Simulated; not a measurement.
input.yaml

```yaml
crystal:
  lattice:
    - [4.4111705136, 0.0, 0.0]
    - [-2.2055852568, 3.8201857252, 0.0]
    - [0.0, 0.0, 2.5028870806]
  atoms:
    - { symbol: Fe, position: [1.0, 0.0, 0.0], spin: 2.612 }
    - { symbol: Fe, position: [0.3333333333, 0.6666666667, 0.5], spin: 2.481 }
    - { symbol: Fe, position: [0.6666666667, 0.3333333333, 0.5], spin: 2.481 }
hamiltonian:
  xc: blyp
  pseudopotentials:
    kind: paw
    paw:
      Fe: "pseudopotentials/Fe.paw"
basis:
  ecutwfc: 420
  fft_grid_basis: typed
kpoints:
  mp_grid: { grid: [10, 10, 15], shift: [0, 0, 0] }
magnetization:
  spin_polarized: true
scf:
  occupations: { method: fermi_dirac, width: 0.05 }
  lower_state_search: "off"
output:
  stress: true
  write_density: true
  write_potential: true
  elf: true
  volumetric_format: npy
```

Output

```
Engine: dft, aarch64-unknown-linux-gnu
Pseudopotentials: kind: paw
Pseudopotential: Fe, paw, valence charge 16, recommended cutoff 420 eV (normal) 
Functional definition: BLYP
  parameter beta = 0.0042
  parameter a = 0.04918
  parameter b = 0.132
  parameter c = 0.2533
  parameter d = 0.349
  exchange = b88_x(beta = beta)
  correlation = lyp_c(a = a, b = b, c = c, d = d)
Crystal: 3 atoms, lattice volume = 42.177 Å³
Basis set: ecut = 420 eV, 843 PW (Γ), exchange–correlation on 60×60×36 points (8 copies of the dense FFT grid, shifted against one another)
Bands: 34, of which v1, the nominal top of the filled ones, is band 24 counted from 1 (23 counted from 0)
Symmetry: 24 space group operations
Space group: P6/mmm (ITA 191), of the structure as read, at distance tolerance 3.5e-5 Å
Magnetic group: BNS 191.233 (UNI 1463), of the structure as read, at distance tolerance 3.5e-5 Å
k-points: 112 of 1500
Non-local potential: Fe, projectors of the file, l = 0: 3, l = 1: 2, l = 2: 3, l = 3: 1
PAW form: soft (Blöchl's): semilocal exchange-correlation on the pseudo side does not see the compensation charge
PAW frozen core: Fe, regenerated for the run's functional, and the local potential with it (the file was generated under x = pbe(κ = 0.804, μ = 0.2195149727645171), c = pbe(β = 0.06672455060314922))
PAW one-centre angular grid: Fe, 590 points (default); XC on 64 Gauss nodes
Initial density: superposition of atomic densities (chi_scale 0.1, normalization cell)
Starting moments: Σ|m| = 7.574 μB on 3 of 3 sites
Initial wavefunctions: pseudopotential atomic-orbital guess
Functional: x = b88, c = lyp
iter 1 solved again at ethr=9.29e-4 eV; its pass at ethr=3.10e-3 eV (dr2=4.46e-1 eV) is discarded
SCF iter   1: F=—  HF=-13463.300944 eV  |F-HF|=—  |Δ(HF+E_count)|=         —  Δρ=4.28e-2 (↑4.27e-2 ↓4.28e-2)  dr2=4.46e-1  dr2_m=5.99e-1  M=7.874 μB ∫|m|=7.924 μB  β_m=1.00  ethr=9.29e-4  ⟨swp⟩=1.3  Hψ=34671  notcnv=0
SCF iter   2: F=—  HF=-13463.349236 eV  |F-HF|=—  |Δ(HF+E_count)|=   4.83e-2  Δρ=3.69e-2 (↑1.12e-2 ↓3.69e-2)  dr2=7.28e-1  dr2_m=1.05e-1  M=7.874 μB ∫|m|=8.108 μB  β_m=0.30  ethr=9.28e-4  ⟨swp⟩=2.7  Hψ=12953  notcnv=0
...
SCF iter  14: F=—  HF=-13463.810563 eV  |F-HF|=—  |Δ(HF+E_count)|=   2.65e-4  Δρ=1.02e-3 (↑1.33e-4 ↓1.02e-3)  dr2=3.78e-4  dr2_m=9.77e-5  M=8.139 μB ∫|m|=8.512 μB  β_m=0.41  ethr=1.07e-8  ⟨swp⟩=3.3  Hψ=18455  notcnv=0  defer=533
SCF iter  15: F=—  HF=-13463.810582 eV  |F-HF|=—  |Δ(HF+E_count)|=   1.89e-5  Δρ=3.93e-4 (↑7.78e-5 ↓3.93e-4)  dr2=6.69e-5  dr2_m=1.85e-5  M=8.139 μB ∫|m|=8.513 μB  β_m=0.65  ethr=1.07e-8  ⟨swp⟩=2.8  Hψ=13833  notcnv=0  defer=533
SCF iter  16: F=—  HF=-13463.810596 eV  |F-HF|=—  |Δ(HF+E_count)|=   1.36e-5  Δρ=2.61e-4 (↑3.60e-5 ↓2.61e-4)  dr2=4.37e-5  dr2_m=5.49e-6  M=8.139 μB ∫|m|=8.513 μB  β_m=0.82  ethr=1.07e-8  ⟨swp⟩=2.2  Hψ=11020  notcnv=0  defer=533
SCF iter  17: F=—  HF=-13463.810594 eV  |F-HF|=—  |Δ(HF+E_count)|=   1.80e-6  Δρ=4.52e-5 (↑9.22e-6 ↓4.52e-5)  dr2=1.41e-6  dr2_m=1.32e-7  M=8.139 μB ∫|m|=8.513 μB  β_m=0.78  ethr=1.07e-8  ⟨swp⟩=1.9  Hψ=8237  notcnv=0  defer=533
SCF iter  18: F=-13463.810594 eV  HF=-13463.810594 eV  |F-HF|=7.72e-9  |Δ(HF+E_count)|=   7.52e-8  Δρ=3.64e-6 (↑7.99e-7 ↓3.64e-6)  dr2=8.65e-9  dr2_m=1.23e-9  M=8.139 μB ∫|m|=8.513 μB  ethr=2.08e-10  ⟨swp⟩=9.6  Hψ=44795  notcnv=0
SCF 1 converged in 18 iterations: F = -13463.810594 eV  dr2 = 8.65e-9
SCF converged after 18 iterations
Magnetization: 8.1386 μB (28.0693 up, 19.9307 down)
Absolute magnetization: 8.5134 μB (∫|ρ↑−ρ↓|, with the PAW one-centre terms)
Spin contamination: 0.1697 ħ² per cell (⟨S²⟩ above its minimum at these occupations)
Per-site moments (μB) at R_I (Å): [(2.771192924802627, 1.0324409207475), (2.7368570443184987, 1.0324409207475), (2.736857044318499, 1.0324409207475)]
Free energy (F): -13463.810594 eV
Harris-Foulkes:  -13463.810594 eV  (|F-HF|=7.72e-9)
Internal energy: -13463.785696 eV  (E = F + TS)
E sigma→0 (E₀):  -13463.798145 eV
Entropy (-TS):   -0.024897 eV (-8.299 meV/atom)
Fermi energy:    14.993697 eV
--- Per-component energies (eV) ---
  E_band       = -801.330284
  E_kinetic    = 1039.051304
  E_local      = -7006.121905  (includes V_loc(G=0)·N_el)
  E_nonlocal   = 661.755409
  E_hartree    = 2923.409222
  E_xc         = -342.637263
  E_vxc        = -439.764081  (∫ρ·V_xc dr)
  E_paw        = -4134.726376  (= ΣΔE_a)
  E_vpaw       = -903.074029  (= ΣTr[D̂ρ^β])
  E_aug_tail   = 0.002547  (compensation charges beyond the density's cutoff)
  E_ewald      = -6604.548482
  E_core_change = 0.029847  (= ΣΔE_core)
  E_smearing   = -0.024897  (= −TS)
  E_closure    = 0.000000  (closes the sum)
  Σ components = -13463.810594   (vs F -13463.810594, Δ=0.00e0)
--- Stress (GPa, compression-positive) ---
      -11.613246       0.000000      -0.000000
        0.000000     -11.613246      -0.000000
       -0.000000      -0.000000     -11.581819
  P = ⅓ Tr σ = -11.6028 GPa (-116.028 kbar)
--- Band table (eV; the first three rows and the last of 224) ---
  k-point 0 ↑: bands = ["-73.2311", "-73.1623", "-73.1311", "-39.4018", "-39.4018", "-39.3632", "-39.3632", "-39.2205", "-39.2205", "-39.1523", "-39.1142", "-39.0985", "7.3848", "11.0337", "11.8981", "11.9408", "11.9408", "12.0739", "12.0739", "12.2130", "12.7177", "12.7177", "13.3321", "13.3321", "13.3406", "13.3406", "14.0928", "14.0928", "19.8247", "19.8247", "19.8385", "19.8385", "21.1919", "21.3429"]
  k-point 1 ↑: bands = ["-73.2298", "-73.1612", "-73.1300", "-39.4003", "-39.4003", "-39.3621", "-39.3621", "-39.2200", "-39.2200", "-39.1620", "-39.1246", "-39.1083", "7.5020", "11.1143", "11.9013", "11.9013", "12.0103", "12.0370", "12.0370", "12.2883", "12.7100", "12.7100", "13.3190", "13.3190", "13.3439", "13.3439", "14.0599", "14.0599", "19.9441", "19.9441", "19.9732", "19.9732", "21.2391", "21.3809"]
  k-point 2 ↑: bands = ["-73.2264", "-73.1581", "-73.1268", "-39.3963", "-39.3963", "-39.3591", "-39.3591", "-39.2188", "-39.2188", "-39.1892", "-39.1539", "-39.1358", "7.8463", "11.3397", "11.7828", "11.7828", "11.9322", "11.9322", "12.3350", "12.5126", "12.6999", "12.6999", "13.2503", "13.2503", "13.3789", "13.3789", "13.9845", "13.9845", "20.2877", "20.2877", "20.3612", "20.3612", "21.3859", "21.4965"]
  k-point 111 ↓: bands = ["-69.9870", "-69.9540", "-69.9495", "-36.3725", "-36.3192", "-36.3110", "-36.2583", "-36.2061", "-36.1980", "-36.1962", "-36.1787", "-36.1028", "12.4484", "12.9983", "13.3434", "13.6826", "13.7755", "13.9182", "14.7502", "15.0764", "15.2451", "15.3448", "15.8981", "16.6312", "16.8498", "16.8784", "17.1510", "17.4815", "18.8116", "19.6486", "21.8937", "22.1377", "22.9118", "27.9889"]
```

Timing: the BLYP equation of state behind this (3 atoms in its input) took 21 s (wall time) on 2 threads of Arm Neoverse V1. The host was shared, and the program was a development build.
